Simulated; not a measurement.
Runs of the program on NiO. Symmetry: F-43m, No. 216, cubic system. Conventional cell: a = 4.124 Å, b = 4.124 Å, c = 4.124 Å, α = 90.00°, β = 90.00°, γ = 90.00°. Ni (site symmetry -43m) has 4 O at 1.79 Å as nearest neighbours. O (site symmetry -43m) is surrounded by 4 Ni at 1.79 Å. The cell was built by a generator and needn't be a form met in nature.

```csv
task,level,cell,cutoff (eV),points for each segment of the path,gap on the mesh (eV),pressure (GPa),moment (μB),relaxed volume (Å³/atom)
single point,r2SCANh,as given,500,-,none,62.0,2.00,-
relaxation of cell and atoms,HSE03,relaxed,420,-,none,0.0,2.00,(a)
band structure,HSE06,as given,420,4,none,63.5,2.00,-
band structure,HSE03,as given,420,4,none,63.9,2.00,-
single point,r2SCAN0,as given,500,-,none,60.8,2.00,-
single point,HF,as given,420,-,(b),79.0,2.00,-
relaxation of cell and atoms,HSE06,relaxed,420,-,none,0.0,2.00,10.98
single point,r2SCAN50,as given,500,-,none,58.5,2.00,-
relaxation of cell and atoms,HSEsol,relaxed,420,-,none,0.0,2.00,10.63
band structure,HSEsol,as given,420,4,none,55.3,2.00,-
```

Alike in all rows: potentials or basis built-in PAW; spin collinear, ferromagnetic start; k mesh 6 × 6 × 6; smearing fermi-dirac 0.05 eV; the mesh is coarse, so values aren't converged.

Q: Fill in the values left out.

A: (a) 11.00; (b) 5.43.

Caveats: all runs use coarse meshes; the magnetic or orbital state may not be the lowest; a cell with one magnetic atom can't hold antiferromagnetic order, which such compounds often take; the PAW data sets come from PBE, with cores solved anew for the run's functional, which leaves a small shift of forces and pressure; the thresholds are loose for stress (some runs); the pressure on the cell as given is tens of GPa (some runs); the volume moved by over 15 % (some runs); the plane-wave basis is chosen anew once the cell has moved, so the energies of steps on either side of that aren't comparable (some runs).

A k mesh can miss the band edges.

A gap of «none» marks a metal or a gap under the smearing width.

Run times: 10 timed runs behind this (inputs of 2 atoms) took 23 s to 2.7 min of wall time each (median 68 s), on one NVIDIA H100 GPU, with 2 threads of AMD EPYC 7R13 (Zen 3). Of these: r2SCAN0 single point, 23 s; r2SCAN50 single point, 43 s; HSEsol band structure, 61 s; HSE06 band structure, 74 s; HSE06 cell relaxation, 2.5 min; HSEsol cell relaxation, 2.7 min. This isn't a like-for-like benchmark. The hosts were shared, so the times are rough. The program was a development build.
